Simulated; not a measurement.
# What DFT gives for YPb$_{3}$

```
Y Pb
1.0
     9.65632    0.04182   -0.03090
     0.02091    4.84124    0.00169
    -0.01545    0.00169    4.81771
Y Pb
2 6
Direct
  0.00077 0.90617 0.00787
  0.50302 0.04488 0.06560
  0.99617 0.47616 0.45407
  0.55076 0.49174 0.46938
  0.20090 0.01371 0.44827
  0.72769 0.98281 0.45105
  0.21513 0.40583 0.01912
  0.73484 0.59505 0.06782
```

Single point with BLYP, no spin polarisation. Cutoff 420 eV, PAW datasets, 2×4×4 Γ-centred k mesh, fermi-dirac filling (width 0.1 eV).

Is it stable against the elements?

0.44 eV an atom against the elements' usual phases (free molecules for gases, crystals otherwise, with no correction for O₂ or N₂), so at this geometry it isn't bound against them. Relaxing would lower it.

Metal or insulator?

It is a metal, with about 5.4 states/eV a cell as the mean within 0.25 eV of the Fermi level, mostly Pb p (49 %) and Y d (38 %).

What do density and ELF say about some of the short contacts?

Pb–Pb at 2.63 Å: least valence density 0.46 e/Å³ and ELF 0.29 there. Y–Pb at 2.86 Å: least valence density 0.30 e/Å³ and ELF 0.27 there. Both are smooth PAW fields, read partly inside the augmentation spheres.

What does the stress say?

The pressure is 17.8 GPa (compression positive), so with the atoms held at these fractions the cell would first expand; the forces are large, so a full relaxation may end otherwise. The principal stresses 16.3, 17.9, 19.3 GPa differ, so its shape would change too.

Origin: a strained cell with displaced atoms, so it need not be a known compound. Caveats: the k mesh is coarse if the cell is a metal; atoms or cell far from equilibrium; forces of this functional can be a tenth off on these datasets.

The run behind this (8 atoms in its input) took 36 s of wall time on 2 threads (processor not recorded). The program was a development build.
